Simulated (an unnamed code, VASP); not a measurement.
## Two plane-wave programs on TePt

```xyz
2
Lattice="3.9549 0.0000 0.0000 -1.9774 3.4250 0.0000 0.0000 0.0000 3.8598" Properties=species:S:1:pos:R:3 pbc="T T T"
Pt    0.0271    0.0113   -0.0529
Te    1.9246    1.1282    1.9510
```

Change from the starting cell: atoms moved at random, drawn with an rms of 0.05 Å.

Alike in both runs: task single point; functional PBE; k mesh 8 × 8 × 7; occupations fermi-dirac, width 0.05 eV; no spin polarisation.

|  | VASP | unnamed code |
| --- | --- | --- |
| version | VASP 6.6.1 | unnamed code |
| potentials or method | VASP PAW PBE potentials, release 64 (Pt, Te) | unnamed-code PAW |
| plane-wave cutoff (eV) | 520 | 420 |
| valence electrons in the cell | 16 | 34 |

```csv
,VASP,unnamed code,unnamed code less VASP
gap on the k mesh at the Fermi level (eV),none,none,-
pressure (GPa),-11.5,-11.3,+0.16
largest component of the traceless stress (GPa),3.38,3.35,-0.032
rms of the force components (eV/Å),0.098,0.097,-0.0019
```

Atom by atom the forces differ by 0.002 eV/Å (rms over components). A gap of «none» marks a metal or a gap that the smearing closes. The functional is the same, so the differences come from potentials, cutoffs and numerics. The two sets of potentials don't hold the same shells in valence.

Spin-orbit coupling is left out, which matters for the levels of Pt, Te.

Cost of the runs:

|  | VASP | unnamed code |
| --- | --- | --- |
| wall time | not given | 11 s |
| run on | 1 core | 1 thread |
| processor | Intel Xeon Platinum 8259CL (Skylake/Cascade Lake) | Intel Xeon at 2.3 GHz |
| launch command | `mpirun -np 1 vasp_std > vasp.out` | `dft run input.yaml --threads 1 --pin off --max-ram 3584MiB --backend cpu --events-out ev --progress --plain --runs-dir out` |

Each time is that of a single run on a shared host, so it is rough. A run may also have computed things that aren't shown. The unnamed code was a development build.
